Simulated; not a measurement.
Input

```yaml
crystal:
  lattice:
    - [4.2321283724, 0.0, 0.0]
    - [-2.1160641862, 3.6651306826, 0.0]
    - [0.0, 0.0, 2.6613087818]
  atoms:
    - { symbol: Ru, position: [1.0, 0.0, 0.0] }
    - { symbol: Ru, position: [0.3333333333, 0.6666666667, 0.5] }
    - { symbol: Ru, position: [0.6666666667, 0.3333333333, 0.5] }
hamiltonian:
  xc: rpbe
  pseudopotentials:
    kind: paw
    paw:
      Ru: "pseudopotentials/Ru.paw"
basis:
  ecutwfc: 420
  fft_grid_basis: typed
kpoints:
  mp_grid: { grid: [10, 10, 13], shift: [0, 0, 0] }
magnetization:
  spin_polarized: false
scf:
  occupations: { method: fermi_dirac, width: 0.1 }
  lower_state_search: "off"
output:
  stress: true
```

Terminal output

```
Engine: dft, aarch64-unknown-linux-gnu
Pseudopotentials: kind: paw
Pseudopotential: Ru, paw, valence charge 16, recommended cutoff 420 eV (normal) 
Functional definition: RPBE
  parameter kappa = 0.804
  parameter beta = 0.06672455060314922
  exchange = rpbe_x(kappa = kappa, mu = beta*pi^2/3)
  correlation = pbe_c(beta = beta)
Crystal: 3 atoms, lattice volume = 41.280 Å³
Basis set: ecut = 420 eV, 807 PW (Γ)
Bands: 29, of which v1, the nominal top of the filled ones, is band 24 counted from 1 (23 counted from 0)
Symmetry: 24 space group operations
Space group: P6/mmm (ITA 191), of the structure as read, at distance tolerance 3.5e-5 Å
k-points: 98 of 1300
Non-local potential: Ru, projectors of the file, l = 0: 3, l = 1: 2, l = 2: 2, l = 3: 1
PAW form: soft (Blöchl's): semilocal exchange-correlation on the pseudo side does not see the compensation charge
PAW frozen core: Ru, regenerated for the run's functional, and the local potential with it (the file was generated under x = pbe(κ = 0.804, μ = 0.2195149727645171), c = pbe(β = 0.06672455060314922))
PAW one-centre angular grid: Ru, 590 points (default); XC on 64 Gauss nodes
Initial density: superposition of atomic densities (neutral atoms: chi_scale 0, normalization atom), corrected by the library's trained network
Initial wavefunctions: pseudopotential atomic-orbital guess
Functional: x = rpbe, c = pbe(β = 0.06672455060314922)
SCF iter   1: F=—  HF=-17657.179889 eV  |F-HF|=—  |Δ(HF+E_count)|=         —  Δρ=9.53e-3  dr2=1.83e-2  ethr=1.77e-3  ⟨swp⟩=4.9  Hψ=10042  notcnv=0
SCF iter   2: F=—  HF=-17657.182202 eV  |F-HF|=—  |Δ(HF+E_count)|=   2.31e-3  Δρ=5.38e-3  dr2=8.77e-3  ethr=3.80e-5  ⟨swp⟩=2.3  Hψ=5242  notcnv=0
SCF iter   3: F=—  HF=-17657.182939 eV  |F-HF|=—  |Δ(HF+E_count)|=   7.37e-4  Δρ=4.94e-4  dr2=7.94e-5  ethr=1.83e-5  ⟨swp⟩=1.7  Hψ=3529  notcnv=0
SCF iter   4: F=—  HF=-17657.182943 eV  |F-HF|=—  |Δ(HF+E_count)|=   4.03e-6  Δρ=9.91e-5  dr2=5.50e-6  ethr=1.65e-7  ⟨swp⟩=2.2  Hψ=4709  notcnv=0
SCF iter   5: F=—  HF=-17657.182943 eV  |F-HF|=—  |Δ(HF+E_count)|=   8.67e-8  Δρ=2.03e-5  dr2=1.45e-7  ethr=1.15e-8  ⟨swp⟩=1.8  Hψ=3756  notcnv=0
SCF iter   6: F=-17657.182943 eV  HF=-17657.182943 eV  |F-HF|=1.02e-10  |Δ(HF+E_count)|=   1.84e-8  Δρ=2.82e-6  dr2=1.14e-9  ethr=2.08e-10  ⟨swp⟩=4.0  Hψ=9329  notcnv=0
SCF 1 converged in 6 iterations: F = -17657.182943 eV  dr2 = 1.14e-9
SCF converged after 6 iterations
Free energy (F): -17657.182943 eV
Harris-Foulkes:  -17657.182943 eV  (|F-HF|=1.02e-10)
Internal energy: -17657.069890 eV  (E = F + TS)
E sigma→0 (E₀):  -17657.126416 eV
Entropy (-TS):   -0.113053 eV (-37.684 meV/atom)
Fermi energy:    23.406007 eV
--- Per-component energies (eV) ---
  E_band       = -170.515123
  E_kinetic    = 1544.867185
  E_local      = -3842.238742  (includes V_loc(G=0)·N_el)
  E_nonlocal   = 1027.949947
  E_hartree    = 1240.351164
  E_xc         = -572.505156
  E_vxc        = -718.015781  (∫ρ·V_xc dr)
  E_paw        = -10404.251709  (= ΣΔE_a)
  E_vpaw       = -663.780599  (= ΣTr[D̂ρ^β])
  E_aug_tail   = -0.000451  (compensation charges beyond the density's cutoff)
  E_ewald      = -6650.941537
  E_core_change = -0.300591  (= ΣΔE_core)
  E_smearing   = -0.113053  (= −TS)
  E_closure    = -0.000000  (closes the sum)
  Σ components = -17657.182943   (vs F -17657.182943, Δ=0.00e0)
--- Stress (GPa, compression-positive) ---
       12.773533       0.000000       0.000000
        0.000000      12.773533       0.000000
        0.000000       0.000000      11.777453
  P = ⅓ Tr σ = 12.4415 GPa (124.415 kbar)
```

Timing: the RPBE equation of state behind this (3 atoms in its input) needed 3 s of wall time on 2 threads (processor not recorded). The program was a development build.
